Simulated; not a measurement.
A single-point calculation of SnSe as a GeS-type puckered monolayer with the program, at the level r2SCAN. The cell was relaxed with r2SCAN and then strained (uniaxial +2.0 % along x, other directions held), with the atoms relaxed again with r2SCAN; k points keep the names of the unstrained zone.

Input file:
```yaml
crystal:
  lattice:
    - [4.697822709, 0.0, 0.0]
    - [0.0, 4.1611549291, 0.0]
    - [0.0, 0.0, 28.9676653036]
  atoms:
    - { symbol: Sn, position: [0.102835097, 0.0, 0.3780445364] }
    - { symbol: Se, position: [0.497164903, 0.5, 0.3694929216] }
    - { symbol: Sn, position: [0.602835097, 0.5, 0.2778592032] }
    - { symbol: Se, position: [-0.002835097, 0.0, 0.286410818] }
  periodic: [true, true, false]
kpoints:
  mp_grid: { grid: [6, 6, 1] }
  band_path:
    path:
      - [0.0, 0.0, 0.0]
      - [0.5, 0.0, 0.0]
      - [0.5, 0.5, 0.0]
      - [0.0, 0.5, 0.0]
      - [0.4, 0.0, 0.0]
      - [0.390625, 0.0, 0.0]
      - [0.0, 0.408854, 0.0]
    npoints: 1
hamiltonian:
  xc: r2scan
scf:
  occupations: { method: fixed }
  n_extra_bands: 5
output:
  forces: true
  stress: true
  eigenvalues: true
  write_density: true
  write_potential: true
  elf: true
  volumetric_format: npy
```

Run as `dft run input.yaml --threads 2 --pin off --max-ram 29491MiB --backend cpu --events-out ev --progress --plain --runs-dir out`.

Q: What wall time did it need on 2 threads of AMD EPYC 7R13 Processor (Zen 3), on a shared host, and how much host memory at the peak?

A: About 34 s, with a peak of 1.8 GiB.

The log, with set-up remarks and timings taken out:
```
Functional definition: r2SCAN
Crystal: 4 atoms, lattice volume = 566.271 Å³
Basis set: ecut = 500 eV, 14471 PW (Γ)
Bands: 35, of which v1, the nominal top of the filled ones, is band 30 counted from 1 (29 counted from 0)
Symmetry: 4 space group operations
Space group: Pmn21 (ITA 31)
k-points: 16 of 36 (time reversal used)
preconditioner: auto → Resta (q_TF=auto, 1.877 Å⁻¹)  ε∞=1.7  [insulator: Δε(μ)=1.881 eV  ℏωp=7.0 eV]
WARN: The output density's exchange-correlation potential varies sharply where the density is thin. Do not read a vacuum level from v_tot or v_xc, or from such a field of the output density. […]
SCF converged after 7 iterations
Free energy (F): -23035.047213 eV
Fermi energy:    -4.951000 eV
--- 2D stress c σ (N/m, compression-positive) ---
       -0.264863       0.000000       0.000000
        0.000000      -0.323511       0.000000
        0.000000       0.000000       0.000000
  P = ½ c Tr σ = -0.2942 N/m
--- Band table (eV; the first three rows and the last of 16) ---
  k-point 0: bands = […, -8.4938, -7.9041, -7.6222, -6.3938, -6.3930, -5.0187, -2.9391, -1.5761 (-1.5761°), -1.1802 (-1.1801°), -0.4604, …]
  k-point 1: bands = […, -8.3322, -7.8801, -7.5252, -6.5533, -5.9988, -5.1598, -2.7404, -1.8105, -1.1504 (-1.1503°), -1.0183, …]
  k-point 2: bands = […, -7.8810, -7.7031, -7.0793, -6.5782, -5.5520, -5.5474, -3.0841, -2.1654, -1.9202, -1.8226, …]
  k-point 15: bands = […, -8.8559, -8.8559, -8.0164, -8.0164, -6.1757, -6.1757, -1.2865, -1.2865, -0.1618, -0.1618, …]
```

The rows of the band table are 0: (0, 0, 0) = Γ, 1: (0, 1/6, 0), 2: (0, 1/3, 0), 15: (-1/2, -1/2, 0) = S.

The file bands.tsv (bands near the Fermi energy, numbered from 0, rounded):
```tsv
# k_distance	band_25	band_26	band_27	band_28	band_29	band_30	band_31	band_32	band_33
# fermi_ev = -4.951000
# [0, 0, 0] at k_distance = 0.000000
# [0.5, 0, 0] at k_distance = 0.668734
# [0.5, 0.5, 0] at k_distance = 1.423715
# [0, 0.5, 0] at k_distance = 2.092448
# [0.4, 0, 0] at k_distance = 3.017763
# [0.390625, 0, 0] at k_distance = 3.030302
# [0, 0.408854, 0] at k_distance = 3.839053
# levels_relative_to = fermi_ev
0.000	-2.953	-2.671	-1.443	-1.442	-0.068	2.012	3.375	3.771	4.491
0.669	-2.171	-1.715	-1.715	-0.190	-0.190	2.176	2.176	3.461	3.461
1.424	-3.905	-3.065	-3.065	-1.225	-1.225	3.664	3.664	4.789	4.789
2.092	-2.526	-1.810	-1.810	-0.668	-0.668	1.916	1.916	2.951	2.951
3.018	-1.978	-1.890	-1.517	-0.617	0.116	1.856	2.718	3.236	3.332
3.030	-2.004	-1.878	-1.504	-0.644	0.117	1.856	2.762	3.197	3.335
3.839	-2.603	-1.935	-1.694	-0.727	-0.543	1.681	2.481	2.848	3.180
```
In order the rows are Γ, X, S, Y, Γ–X (0.80), Γ–X (0.78), Γ–Y (0.82).

Planar averages along the third cell vector, from rho_z.tsv and v_z.tsv (valence density with its augmentation; electrostatic potential energy of an electron):
```
z (Å)  ρ (e/Å³)  v_es (eV)
 3.76    0.0000       0.00
 4.16    0.0000       0.00
 4.43    0.0001       0.00
 4.83    0.0002       0.00
 5.23    0.0007      -0.01
 5.63    0.0021      -0.05
 5.90    0.0045      -0.10
 6.30    0.0140      -0.31
 6.71    0.0413      -0.98
 7.11    0.1174      -3.08
 7.38    0.2454      -5.57
 7.78    0.7503      -7.47
 8.18    1.5330      -7.75
 8.58    0.8243      -8.81
 8.85    0.3236      -7.42
 9.25    0.1506      -3.19
 9.66    0.1393      -2.69
10.06    0.2512      -6.47
10.33    0.5983      -8.60
10.73    1.5469      -8.06
11.13    0.9329      -7.43
11.53    0.3177      -6.36
11.80    0.1494      -3.89
12.20    0.0524      -1.26
12.61    0.0179      -0.41
13.01    0.0059      -0.13
13.28    0.0027      -0.06
13.68    0.0009      -0.02
14.08    0.0003      -0.01
14.48    0.0001       0.00
14.75    0.0000       0.00
15.15    0.0000       0.00
```

r2SCAN gives an indirect gap of 1.56 eV, from Γ–X (0.78 of the way from Γ) to Γ–Y (0.82 of the way from Γ); the least direct gap is 1.74 eV at Γ–X (0.78 of the way from Γ). Edges are sought over the mesh and the listed points. At this geometry r2SCAN finds -0.29 N/m, compression counted positive: its own equilibrium area is smaller.

All values are calculated for a non-magnetic cell, which may be hypothetical.

Spin-orbit coupling is left out, which matters wherever the heavy atoms make up the band edges.
